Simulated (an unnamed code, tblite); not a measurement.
InAs: GFN2-xTB, run from Python

These are simulated results from tblite 0.8.0, not measurements. The cell was built from a prototype and was relaxed with r2SCAN in plane waves (unnamed code). Not every such cell is a known phase. All runs are without spin polarisation.

Space group P6_3mc (No. 186), hexagonal; conventional cell a = 4.315 Å, c = 14.132 Å, 28.49 Å³ an atom. In is surrounded by 4 As at 2.64 Å; In is surrounded by 4 As at 2.64–2.65 Å; As is surrounded by 4 In at 2.64 Å; As is surrounded by 4 In at 2.64–2.65 Å.

tblite solves periodic systems at the zone centre alone, so the script builds a cluster of 3×3×1 conventional cells (72 atoms), which folds in a coarse mesh of k points.

Input script:

```python
import json
from ase import Atoms
from ase.build import make_supercell
from ase.units import Bohr, GPa, Hartree
from tblite.interface import Calculator

atoms = Atoms(['In', 'In', 'In', 'In', 'As', 'As', 'As', 'As'],
              cell=[[4.31544038, 0.0, 0.0], [-2.15772019, 3.73728099, 0.0], [0.0, 0.0, 14.13187939]],
              scaled_positions=[[0.0, 0.0, 0.000142549], [0.333333333, 0.666666667, 0.249978194], [0.0, 0.0, 0.500142549], [0.666666667, 0.333333333, 0.749978194], [0.0, 0.0, 0.187163905], [0.333333333, 0.666666667, 0.437715352], [0.0, 0.0, 0.687163905], [0.666666667, 0.333333333, 0.937715352]],
              pbc=True)
cluster = make_supercell(atoms, [[3, 0, 0], [0, 3, 0], [0, 0, 1]])
calc = Calculator('GFN2-xTB', cluster.numbers, cluster.positions / Bohr, lattice=cluster.cell[:] / Bohr, periodic=cluster.pbc)
calc.set('temperature', 0.02 / Hartree)
calc.set('max-iter', 150)
res = calc.singlepoint()
levels = res.get('orbital-energies') * Hartree
nv = round(res.get('orbital-occupations').sum() / 2)
cells = len(cluster) // len(atoms)
out = {'energy_per_cell': res.get('energy') * Hartree / cells, 'homo': levels[nv - 1], 'lumo': levels[nv],
       'stress': (-res.get('virial') * Hartree / cluster.get_volume() / GPa).tolist(), 'charges': res.get('charges')[:len(atoms)].tolist(), 'electrons': 2 * nv / cells}
json.dump(out, open('results.json', 'w'))
for key, value in out.items():
    print(key, value)
```

Command: `python run.py`.

The log:

```
------------------------------------------------------------
  cycle        total energy    energy error   density error
------------------------------------------------------------
      1     -127.7943491817  -1.2815436E+02   1.6710713E-01
      2     -129.3539539952  -1.5596048E+00   2.0008873E-01
      3     -130.4543024201  -1.1003484E+00   1.2042575E-01
      4     -130.4213392857   3.2963134E-02   6.2757087E-02
      5     -130.5586755399  -1.3733625E-01   2.4427364E-02
      6     -130.5609668368  -2.2912969E-03   2.7530447E-02
      7     -130.5583399455   2.6268914E-03   2.2945303E-02
      8     -130.5513168974   7.0230481E-03   2.7906609E-02
      9     -130.5470944594   4.2224380E-03   2.6879533E-02
     10     -130.5524980731  -5.4036137E-03   1.1242623E-02
     11     -130.5525798633  -8.1790216E-05   7.8514540E-03
     12     -130.5529150064  -3.3514309E-04   4.5258588E-03
     13     -130.5528760768   3.8929571E-05   4.1180426E-03
     14     -130.5529906989  -1.1462206E-04   2.4653948E-03
     15     -130.5530300324  -3.9333498E-05   1.6549365E-03
     16     -130.5530381813  -8.1488872E-06   1.3257313E-03
     17     -130.5530449799  -6.7986017E-06   7.5717463E-04
     18     -130.5530453943  -4.1447015E-07   5.5869526E-04
     19     -130.5530486126  -3.2182322E-06   2.2559064E-04
     20     -130.5530487197  -1.0714706E-07   1.4928891E-04
     21     -130.5530488541  -1.3434382E-07   8.9653038E-05
     22     -130.5530488570  -2.9652085E-09   8.9083869E-05
     23     -130.5530488593  -2.2691893E-09   8.6831966E-05
     24     -130.5530488583   1.0404335E-09   8.7751436E-05
     25     -130.5530488499   8.3316820E-09   9.4654120E-05
     26     -130.5530488474   2.4930102E-09   8.7822895E-05
     27     -130.5530488853  -3.7895433E-08   6.7102990E-05
     28     -130.5530488855  -1.9360868E-10   6.6840083E-05
     29     -130.5530488974  -1.1838381E-08   5.8910028E-05
     30     -130.5530488974  -3.0325964E-11   5.7340232E-05
     31     -130.5530488986  -1.1687007E-09   5.5833893E-05
     32     -130.5530489008  -2.2162681E-09   5.2434083E-05
     33     -130.5530489035  -2.7548595E-09   4.9404209E-05
     34     -130.5530489020   1.5035369E-09   4.9639429E-05
     35     -130.5530489015   5.5976557E-10   4.9883373E-05
     36     -130.5530489029  -1.3984334E-09   4.8901648E-05
     37     -130.5530489056  -2.6976750E-09   4.7022411E-05
     38     -130.5530489056  -2.8450131E-11   4.6975127E-05
     39     -130.5530489048   8.1169560E-10   4.6957750E-05
     40     -130.5530489057  -8.7806029E-10   4.5978986E-05
     41     -130.5530489064  -7.5814910E-10   4.5804139E-05
     42     -130.5530489064  -2.8421709E-13   4.5802944E-05
     43     -130.5530489050   1.3992292E-09   4.7372286E-05
     44     -130.5530489017   3.3397782E-09   4.5597897E-05
     45     -130.5530489019  -2.1984192E-10   4.4971310E-05
     46     -130.5530488971   4.8251536E-09   4.9150039E-05
     47     -130.5530488970   7.5658591E-11   4.9346284E-05
     48     -130.5530488967   2.7895908E-10   4.9381654E-05
     49     -130.5530488967   6.2243544E-11   4.9447482E-05
     50     -130.5530488972  -5.6900262E-10   4.8863155E-05
     51     -130.5530488972   1.1937118E-12   4.7605097E-05
     52     -130.5530488969   2.8862246E-10   4.7525429E-05
     53     -130.5530489012  -4.2224713E-09   4.1272949E-05
     54     -130.5530489039  -2.7869760E-09   3.3568019E-05
     55     -130.5530489039   4.6242121E-11   2.8642872E-05
     56     -130.5530489076  -3.6741596E-09   1.9724771E-05
------------------------------------------------------------

energy_per_cell -394.7254900535489
homo -8.841825816946333
lumo -8.833912465031242
stress [[6.527966028783455, 1.2119519727296472e-06, -3.989478711731248e-08], [1.2119519725789035e-06, 6.527982659407603, -4.4881386052320504e-08], [-3.989478710265827e-08, -4.488138608181636e-08, 4.605402203772712]]
charges [-0.04602620057265683, -0.03234418638093722, -0.04606750215608196, -0.031133977768622756, 0.039614382617969235, 0.0381284836609337, 0.03969371970399409, 0.03814148945027912]
electrons 32.0
```

The cycle table is in hartree for the whole cluster, and the lines after it are in eV (the energy for one cell). The printed stress is in GPa and positive in compression, and the pressure is its mean diagonal.

GFN2-xTB gives a level spacing of 0.01 eV, too small to call a gap. On the same cell, plane-wave PBE (unnamed code, 12×12×2 k points and the special points) gives no gap at the points read and r2SCAN a gap of 0.11 eV; on shared hosts these took about 65 and 130 core-seconds on the 8-atom cell. Semilocal gaps usually lie below measured ones.

The same script was run on cells scaled at fixed shape and fractional coordinates:

```tsv
volume (Å³/atom)	energy (meV/atom)	pressure (GPa, positive in compression)	gap (eV)
25.07	193.8	12.85	1.12
26.78	81.9	9.84	0.04
28.49	0.0	5.89	0.01
30.20	-40.7	2.46	0.01
31.91	-52.6	0.02	0.01
```

The minimum lies beyond the largest of these volumes.

xTB was fitted mostly to molecules, and a small cluster samples few k points, so gaps, pressures and kinks along a curve can be far from a solid's.

No spin-orbit coupling is included; it can move band edges with weight on the heavy atoms by tenths of an eV.
